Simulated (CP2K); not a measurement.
Set up this calculation in CP2K 2026.2, as the native input.

| Quantity | Value |
| --- | --- |
| Task | band structure |
| Functional | r2SCAN |
| Potentials or basis | POTENTIAL_UZH Ag GTH-SCAN-q11, Au GTH-SCAN-q11; TZVP-MOLOPT-SCAN-GTH basis |
| Density cutoff | 9184 eV |
| k mesh | 9 × 9 × 6 |
| Occupations | fermi-dirac, width 0.1 eV |
| Spin | no spin polarisation |
| SCF solver | diagonalisation with k points |
| Quickstep method | GPW |
| EPS_DEFAULT | 1.0E-9 |
| EPS_SCF | 1.0E-6 |
| MAX_SCF | 100 |
| SCF_GUESS | ATOMIC |
| k points reduced by the point group | yes |
| Mesh centred on Gamma | yes |
| CHOLESKY | OFF |
| EPS_EIGVAL | 1.0E-7 |
| MIXING METHOD | BROYDEN_MIXING |
| MIXING ALPHA | 0.4 |
| NBUFFER | 8 |
| NGRIDS | 5 |
| Basis sets | Ag TZVP-MOLOPT-SCAN-GTH-q11, Au TZVP-MOLOPT-SCAN-GTH-q11 |
| Potentials | Ag GTH-SCAN-q11 of POTENTIAL_UZH, Au GTH-SCAN-q11 of POTENTIAL_UZH |
| ADDED_MOS | [16] |
| Points a segment of the path (NPOINTS) | 8 |
| Bands added on the path | 4 |
| REL_CUTOFF (Ry) | 60 Ry |
| MIXING BETA (1/bohr) | 1.5 1/bohr |
| CUTOFF of the grids | 675 Ry |

AgAu:

```
Ag Au
1.0
     2.91800    0.00000    0.00000
     0.00000    2.91800    0.00000
     0.00000    0.00000    4.18952
Ag Au
1 1
Cartesian
  0.0000 0.0000 0.0000
  1.4590 1.4590 2.0948
```

The cell was built by a generator and needn't be a form met in nature.

The input as run:

agau_bands.inp

```
&GLOBAL
  PROJECT agau_bands
  RUN_TYPE ENERGY_FORCE
  PRINT_LEVEL LOW
&END GLOBAL
&FORCE_EVAL
  METHOD QS
  STRESS_TENSOR ANALYTICAL
  &DFT
    BASIS_SET_FILE_NAME BASIS_MOLOPT_UZH
    POTENTIAL_FILE_NAME POTENTIAL_UZH
    &MGRID
      CUTOFF 675
      REL_CUTOFF 60
      NGRIDS 5
    &END MGRID
    &QS
      METHOD GPW
      EPS_DEFAULT 1.0E-9
    &END QS
    &KPOINTS
      SCHEME MONKHORST-PACK 9 9 6
      GAMMA_CENTERED T
      SYMMETRY T
      SYMMETRY_BACKEND SPGLIB
    &END KPOINTS
    &SCF
      SCF_GUESS ATOMIC
      EPS_SCF 1.0E-6
      MAX_SCF 100
      ADDED_MOS 16
      CHOLESKY OFF
      EPS_EIGVAL 1.0E-7
      &DIAGONALIZATION ON
        ALGORITHM STANDARD
      &END DIAGONALIZATION
      &MIXING ON
        METHOD BROYDEN_MIXING
        ALPHA 0.4
        BETA 1.5
        NBUFFER 8
      &END MIXING
      &SMEAR ON
        METHOD FERMI_DIRAC
        ELECTRONIC_TEMPERATURE 1160.45
      &END SMEAR
    &END SCF
    &XC
      &XC_FUNCTIONAL
        &MGGA_X_R2SCAN
        &END MGGA_X_R2SCAN
        &MGGA_C_R2SCAN
        &END MGGA_C_R2SCAN
      &END XC_FUNCTIONAL
    &END XC
    &PRINT
      &KPOINTS ON
      &END KPOINTS
      &MULLIKEN ON
      &END MULLIKEN
      &MO ON
        ENERGIES T
        OCCUPATION_NUMBERS T
        &EACH
          QS_SCF 0
        &END EACH
        ADD_LAST NUMERIC
      &END MO
      &BAND_STRUCTURE
        FILE_NAME bands.bs
        ADDED_MOS 4
        &KPOINT_SET
          UNITS B_VECTOR
          NPOINTS 8
          SPECIAL_POINT GAMMA 0.00000000 0.00000000 0.00000000
          SPECIAL_POINT X 0.00000000 0.50000000 0.00000000
          SPECIAL_POINT M 0.50000000 0.50000000 0.00000000
          SPECIAL_POINT GAMMA 0.00000000 0.00000000 0.00000000
          SPECIAL_POINT Z 0.00000000 0.00000000 0.50000000
          SPECIAL_POINT R 0.00000000 0.50000000 0.50000000
          SPECIAL_POINT A 0.50000000 0.50000000 0.50000000
          SPECIAL_POINT Z 0.00000000 0.00000000 0.50000000
        &END KPOINT_SET
        &KPOINT_SET
          UNITS B_VECTOR
          NPOINTS 8
          SPECIAL_POINT X 0.00000000 0.50000000 0.00000000
          SPECIAL_POINT R 0.00000000 0.50000000 0.50000000
        &END KPOINT_SET
        &KPOINT_SET
          UNITS B_VECTOR
          NPOINTS 8
          SPECIAL_POINT M 0.50000000 0.50000000 0.00000000
          SPECIAL_POINT A 0.50000000 0.50000000 0.50000000
        &END KPOINT_SET
      &END BAND_STRUCTURE
    &END PRINT
  &END DFT
  &SUBSYS
    &CELL
      A 2.9180000000 0.0000000000 0.0000000000
      B 0.0000000000 2.9180000000 0.0000000000
      C 0.0000000000 0.0000000000 4.1895200000
      PERIODIC XYZ
    &END CELL
    &COORD
      SCALED
      Ag  0.0000000000 0.0000000000 0.0000000000
      Au  0.5000000000 0.5000000000 0.5000000000
    &END COORD
    &KIND Ag
      BASIS_SET TZVP-MOLOPT-SCAN-GTH-q11
      POTENTIAL GTH-SCAN-q11
    &END KIND
    &KIND Au
      BASIS_SET TZVP-MOLOPT-SCAN-GTH-q11
      POTENTIAL GTH-SCAN-q11
    &END KIND
    &PRINT
      &ATOMIC_COORDINATES ON
      &END ATOMIC_COORDINATES
      &CELL ON
      &END CELL
      &SYMMETRY ON
      &END SYMMETRY
    &END PRINT
  &END SUBSYS
  &PRINT
    &FORCES ON
    &END FORCES
    &STRESS_TENSOR ON
    &END STRESS_TENSOR
  &END PRINT
&END FORCE_EVAL
```

Potentials or basis: POTENTIAL_UZH Ag GTH-SCAN-q11, Au GTH-SCAN-q11; TZVP-MOLOPT-SCAN-GTH basis.

Command:

```sh
$ OMP_NUM_THREADS=1 cp2k.psmp -i agau_bands.inp -o agau_bands.out
```

It gave:

```yaml
Pressure: -2.1 GPa
Band_gap_on_the_k_mesh: none (metal or under the smearing width)
Mulliken_charges: Ag -0.43; Au +0.43 e
```

Caveat: Mulliken charges move with the basis; spin-orbit coupling is left out, which moves the levels of the heavy elements; the basis of atomic orbitals isn't converged, which shifts pressures, moduli and gaps.

It took 2.9 min on 1 thread of Arm Neoverse V1, with other jobs on the host, peak memory 0.41 GiB.
